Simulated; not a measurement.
**Cd3Cl2 polymorphs, one row open**

The calculation used an electronic-structure code, DFT PBE, scalar-relativistic, plane waves, PAW. Settings: cutoff 420 eV, Γ-centred meshes spaced at most about 0.3 Å⁻¹, and about 0.25 Å⁻¹ or finer for metals (2π included), Gaussian smearing. No spin polarisation.

These are static total energies at zero pressure. Rows are sorted by volume; energies count from the lowest form computed. Coordination counts Cl atoms around Cd (those within 1.25 times the shortest such distance or 1.15 times the sum of covalent radii; a plus sign parts nearer from farther groups; the shortest distance is added where it is long for a bond; a slash parts the counts of unlike sites). The table shows 5 of 7 forms computed.

| row | form | source | atoms | coordination | V (Å³/atom) | gap on mesh (eV) | ΔE (meV/atom) |
| --- | --- | --- | --- | --- | --- | --- | --- |
| 1 | R-3m | invented | 5 | Cd 3/6 from 3.9 Å | 28.7 | 0 | 72 |
| 2 | Immm | invented | 5 | Cd 2/4+4 from 3.6 Å | 29.2 | 0 | 79 |
| 3 | P-1 | invented | 5 | Cd 2 from 3.3 Å/3 | 30.4 | 1.20 | 0 |
| 4 | R-3c | invented | 10 | Cd 2 | 31.1 | 0 | 12 |
| 5 | F-43m | invented | 10 | Cd 2 | 31.9 | 1.40 | ? |

The cell of row 5:

```
Cd Cl
1.0
     0.00000    5.42358    5.42358
     5.42358    0.00000    5.42358
     5.42358    5.42358    0.00000
Cd Cl
6 4
Cartesian
  0.5756 2.7118 2.7118
  4.8480 2.7118 2.7118
  2.7118 4.8480 2.7118
  2.7118 0.5756 2.7118
  2.7118 2.7118 4.8480
  2.7118 2.7118 0.5756
  9.4609 6.8098 6.8098
  6.8098 9.4609 6.8098
  6.8098 6.8098 9.4609
  9.4609 9.4609 9.4609
```

Task: How far above the lowest form does the open row lie?

Result: 44 meV/atom, which puts it above row 4 and below row 1. Counting Cl atoms around Cd, row 5 has Cd 2 and the lowest form (row 3) has Cd 2 from 3.3 Å/3.

An observed structure of this formula, if there is one, may be missing.

No dispersion correction is applied, so the spacing and binding between layers, chains or molecules are poorly described (R-3c, R-3m, Immm), and this can change margins and order among such cells. Kohn–Sham gaps at this level usually fall short of measured ones. Cells relaxed within their symmetry can be saddle points. Some candidate types were left out of the draw beforehand, so a known form may be missing.
